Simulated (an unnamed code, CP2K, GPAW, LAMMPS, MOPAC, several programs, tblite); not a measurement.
# Many methods on one cell: Cd₂SeS (ordering on rocksalt)

Cd₂SeS, ordered on the rocksalt lattice (R-3m) with 4 atoms a cell, relaxed with r2SCAN in the unnamed code, was computed with several methods. It is trigonal, R-3m (No. 166); conventional cell a = 3.939 Å, c = 19.296 Å, 21.61 Å³ an atom. Around S lie 6 Cd at 2.75 Å; around Se lie 6 Cd at 2.82 Å; around Cd lie 3 S at 2.75 Å and 3 Se at 2.82 Å. Note: simulated data, non-magnetic, for a generated structure that need not be the stable one.

```xyz
4
Lattice="1.9695 1.1371 6.4318 -1.9695 1.1371 6.4318 0.0000 -2.2742 6.4318" Properties=species:S:1:pos:R:3 pbc="T T T"
S     1.9695    1.1371    6.4318
Se    0.0000    0.0000    9.6478
Cd    0.0000    0.0000    4.8818
Cd    0.0000    0.0000   14.4137
```

Gaps and times are for a single point on this cell; volume and bulk modulus come from each method's own relaxation or energy curve at fixed shape, which is too stiff where a cell has free coordinates or axes. Times are rough, from shared hosts (Arm Neoverse V1), and each method has its own mesh and cell size. A double dagger marks a value from a curve with shape and coordinates held. A star marks a curve whose lowest point is an end point. PM6 (MOPAC), PM7 (MOPAC), GFN1-xTB (tblite), GFN2-xTB (tblite) treat a cluster of cells at its zone centre, which samples few k points: where these miss a band edge, the gap comes out too large for that reason alone. Gaps from k meshes are read at a limited set of points (mesh, symmetry points, PBE's band edges), so each method's own least gap may be somewhat smaller. Force fields have no electrons; where one was fitted to this phase, its volume and modulus reflect the fit. xTB and the PM methods were fitted mostly to molecules, and can miss a solid's gap by electronvolts. Minimal bases can be far off for gaps. d marks a direct gap, i an indirect one (no mark: not told apart), a dash a value that wasn't computed or didn't pass its checks.

```
                              method              kind      gap (eV)  own volume (Å³/atom)  bulk modulus (GPa)  atoms computed  processor time
            CdTeZnSeHgS0.sw (LAMMPS)       force field             –                     –                   –               4               –
light PBE (260 eV and a coarse mesh)  light plane-wave  overlap 0.09                     –                   –               4           2.2 s
                   GFN1-xTB (tblite)     tight binding             0                22.74‡                 59‡             108               –
                   GFN2-xTB (tblite)     tight binding          0.83               23.65*‡                32*‡             108               –
                         PM7 (MOPAC)    semi-empirical          4.45               23.83*‡               173*‡             108               –
                                 PBE         semilocal  overlap 0.12                 22.16                 66‡               4            11 s
                      PBE/SZV (CP2K)       small basis  overlap 0.10                22.60‡                 74‡               4               –
              PBE/single zeta (GPAW)       small basis        0.04 i                     –                   –               4               –
                              r2SCAN         semilocal        0.24 i                 21.61                 76‡               4            30 s
                     PBE/DZVP (CP2K)       small basis  overlap 0.14                22.59‡                 64‡               4               –
                         PM6 (MOPAC)    semi-empirical          2.80                     –                   –             108               –
```

Against r2SCAN (0.24 eV) and with closed or daggered gaps left aside, the nearest gap at the points sampled is that of PBE/single zeta (GPAW) (-0.20 eV) and the farthest that of PM7 (MOPAC) (+4.21 eV). r2SCAN is only a yardstick of convenience: semilocal gaps usually lie below measured ones, which GLLB-SC and hybrids aim to mend.

Volumes against r2SCAN's: PBE +2.6 %.

Relaxed on its own, the cell leaves this structure with CdTeZnSeHgS0.sw (LAMMPS), so no volume is listed.

With PBE the bands overlap or touch, or nearly. Semilocal functionals can close a real gap, so this doesn't show a metal; small gaps of other methods may in turn close between the points read or with spin-orbit coupling, and the solid may be a semimetal.

The runs are scalar-relativistic, without spin-orbit coupling.
